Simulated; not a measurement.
Level of theory: DFT PBE, scalar-relativistic, plane waves, PAW. All cells share a 420 eV cutoff and Γ-centred k meshes spaced at most about 0.3 Å⁻¹ (about 0.25 or finer for metals, 2π included). No spin polarisation.

Each guess is relaxed in cell and atoms at zero pressure, on a coarse mesh first where it starts far from rest and then on a converged one. The steps can't lower the symmetry of the start, but it can rise. Energies are static (0 K, no zero-point motion).

Two unrelaxed guesses for Si₂C:

Guess 1.

Space group Cmcm (No. 63). a = 8.190 Å, b = 4.728 Å, c = 4.463 Å, α = 90.00°, β = 90.00°, γ = 90.00°
```csv
atom,site,symmetry,x,y,z
Si,8g,..m,0.8333,0.1667,0.7500
C,4c,m2m,0.0000,0.6667,0.7500
```

Guess 2.

Space group P-3m1 (No. 164). a = 2.734 Å, b = 2.734 Å, c = 13.344 Å, α = 90.00°, β = 90.00°, γ = 120.00°
| atom | site | symmetry | x | y | z |
| --- | --- | --- | --- | --- | --- |
| Si | 2d | 3m. | 0.3333 | 0.6667 | 0.4167 |
| Si | 2d | 3m. | 0.3333 | 0.6667 | 0.7500 |
| C | 2d | 3m. | 0.3333 | 0.6667 | 0.0833 |

Task: Which guess leads to the lower structure, and by how much?

Result: Guess 2 ends lower, by 255 meV/atom. Guess 1: Cmcm at 14.4 Å³/atom → Fmmm at 13.2 Å³/atom; Guess 2: P-3m1 at 14.4 Å³/atom → P-3m1 at 13.7 Å³/atom. Counting C atoms around Si (those within 1.25 times the shortest such distance or 1.15 times the sum of covalent radii, 1.27 where that leaves under three; the shortest distance is added where it exceeds 1.18 times the sum of covalent radii; a slash parts the counts of unlike sites), the end of guess 1 has Si 2 and the end of guess 2 has Si 1 from 2.3 Å/3. The end of guess 1 holds Si–Si nets (shortest 2.47 Å); in the end of guess 2 the shortest Si–Si distance is 2.75 Å, near bonding range too. End of guess 1. Conventional cell: a = 2.834 Å, b = 6.108 Å, c = 9.130 Å. Around Si lie 2 C at 1.90 Å and 3 Si at 2.47–2.54 Å; C is surrounded by 4 Si at 1.90 Å. End of guess 2. Conventional cell: a = 3.110 Å, c = 9.841 Å. Si on its first site is surrounded by 1 C at 2.28 Å; Si on its second site is surrounded by 3 C at 1.81 Å; around C lie 3 Si at 1.81 Å and 1 Si at 2.28 Å.

Ends held by symmetry can be saddle points. Neither end is the lowest form computed: that has space group P-6m2 (No. 187) and lies 283 meV/atom below the better end. Even the lowest of the cells shown lies +0.53 eV/atom against the elements. No dispersion correction is applied, so the spacing and binding between layers, chains or molecules are poorly described (P-3m1, Fmmm), and this can change margins and order among such cells. Some candidate types were left out of the draw beforehand, so a known form may be missing.
